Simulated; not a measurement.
The elements of this relaxed trial crystal are hidden behind letters.

```
lattice vectors (Å)
   6.3464    0.0000    0.0000
   0.0000    6.3464    0.0000
   0.0000    0.0000    3.2234
fractional positions
X 0.0000 0.0000 0.0000
Z 0.5000 0.5000 0.0000
Q 0.7483 0.2517 0.5000
Q 0.2517 0.7483 0.5000
Q 0.0000 0.5000 0.0000
Q 0.2517 0.2517 0.5000
Q 0.5000 0.0000 0.0000
Q 0.7483 0.7483 0.5000
```

Level of theory: DFT PBE, scalar-relativistic, plane waves, PAW. Plane waves to 420 eV, a 6×6×10 mesh through Γ for the 8-atom cell and 0.10 eV Gaussian smearing; no spin polarisation.

| Property | Result |
| --- | --- |
| Space group | P4/mmm (No. 123) |
| Conventional cell | a = 6.346 Å, c = 3.223 Å |
| Volume per atom | 16.23 Å³ |
| Density | 17.35 g/cm³ |
| Energy over the elements | +0.16 eV/atom |
| Gap on the 6×6×10 mesh of the 8-atom cell | 0 eV (a metal) |

Energies are uncorrected and count from the elements' standard states at the same level.

Problem. X is a d-block element of period 6, Z is a p-block element of period 4 and Q is a d-block element of period 6. Which elements are they?

Solution. X = Ta, Z = Ge, Q = W, so the formula is TaGeW6. Density times volume gives a mean mass of 17.35 × 16.23/1.6605 = 169.6 u per atom, and this set has 169.6 u. Ta is surrounded by 8 W at 2.78 Å, 4 W at 3.17 Å and 2 Ta at 3.22 Å; around Ge lie 8 W at 2.75 Å, 4 W at 3.17 Å and 2 Ge at 3.22 Å; W on a site of symmetry m2m has 2 Ge at 2.75 Å, 4 W at 2.76 Å, 2 Ta at 2.78 Å and 6 W at 3.15–3.22 Å; 1 more site not described. Other sets within the hints have nearly the same mass, so mass alone doesn't settle it; this one was computed.

These runs have no spin–orbit coupling, which can matter for Ta and W. A later test with randomly moved atoms came back to the same energy, though modes that don't fit the test's cell weren't probed. Another cell of the same search, in P4mm, lies 69 meV/atom lower, so this cell isn't the stable form at this level.

Cost: 3 of the runs behind this (PBE cell relaxation; inputs of 8 atoms) took 27 s to 5 min of wall time each, on one thread of Arm Neoverse V2. Launch command: `dft run input.yaml --threads 1 --pin off --max-ram 2560MiB --backend cpu --events-out ev --progress --plain --runs-dir out`. The hosts were shared, and the program was a development build.
